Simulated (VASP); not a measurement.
Write the native input for VASP 6.6.1 that does the following.

```
Task                   : single point
Functional             : r2SCAN
Potentials or basis    : VASP PAW PBE potentials, release 64 (Au, Y_sv)
Cutoff                 : 520 eV
k mesh                 : 9 × 9 × 9
Occupations            : methfessel-paxton, width 0.0299 eV
Spin                   : no spin polarisation
Dipole correction      : no
Further INCAR settings : ALGO = Normal; EDIFF = 1e-07; NBANDS = 18
```

YAu:

```
Au Y
1.0
     3.56202    0.00000    0.00000
     0.00000    3.56202    0.00000
     0.00000    0.00000    3.56202
Au Y
1 1
Direct
  0.00000 0.00000 0.00000
  0.50000 0.50000 0.50000
```

The cell was built by a generator and needn't be a form met in nature.

The input as run:

POSCAR

```
YAu
1.0
    3.5620220000      0.0000000000      0.0000000000
    0.0000000000      3.5620220000      0.0000000000
    0.0000000000      0.0000000000      3.5620220000
Au Y
1 1
Direct
    0.0000000000      0.0000000000      0.0000000000
    0.5000000000      0.5000000000      0.5000000000
```

INCAR.step1

```
PREC     = Accurate       # precision mode
ENCUT    = 520            # plane-wave cutoff, eV
ISMEAR   = -5             # smearing method
SIGMA    = 0.0299         # smearing width, eV
LREAL    = F              # projectors in reciprocal space
LASPH    = T              # aspherical terms in the spheres
NELM     = 100            # most SCF steps
LMAXMIX  = 4              # l up to which the mixer works
NBANDS   = 18             # bands
GGA      = PE             # functional
ALGO     = Normal         # electronic algorithm
EDIFF    = 1E-4           # SCF threshold, eV
LWAVE    = T              # write WAVECAR
LCHARG   = F              # write CHGCAR
```

INCAR.step2

```
PREC     = Accurate       # precision mode
ENCUT    = 520            # plane-wave cutoff, eV
EDIFF    = 1E-7           # SCF threshold, eV
ISMEAR   = 1              # smearing method
SIGMA    = 0.0299         # smearing width, eV
LREAL    = F              # projectors in reciprocal space
LASPH    = T              # aspherical terms in the spheres
NELM     = 100            # most SCF steps
ALGO     = Normal         # electronic algorithm
ISIF     = 2              # what is computed and relaxed
LWAVE    = F              # write WAVECAR
LCHARG   = F              # write CHGCAR
LMAXMIX  = 4              # l up to which the mixer works
METAGGA  = R2SCAN         # meta-GGA
LMIXTAU  = T            
LORBIT   = 11             # projections on sites
NBANDS   = 18             # bands
ISTART   = 1
```

KPOINTS

```
regular mesh
0
Gamma
  9 9 9
```

Potentials or basis: VASP PAW PBE potentials, release 64 (Au, Y_sv).

The run is started by

```bash
$ cat potpaw_PBE.64/Au/POTCAR potpaw_PBE.64/Y_sv/POTCAR > POTCAR
$ cp INCAR.step1 INCAR
$ mpirun -np 1 vasp_std > vasp.out
$ cp INCAR.step2 INCAR
$ mpirun -np 1 vasp_std > vasp.out
```

Results of the run:

```json
{
 "Pressure": "1.9 GPa",
 "Band gap on the k mesh": "none (metal or under the smearing width)",
 "Valence electrons inside the program's atomic spheres": "Au 9.78; Y 9.48"
}
```

Caveat: the PAW data sets were made with another functional, which shifts forces and pressure a little; tetrahedron occupations give inexact forces and stress in metals.

It took 53 s on 1 thread of Intel(R) Xeon(R) 6975P-C (Granite Rapids) (shared host), peak memory 0.2 GiB.
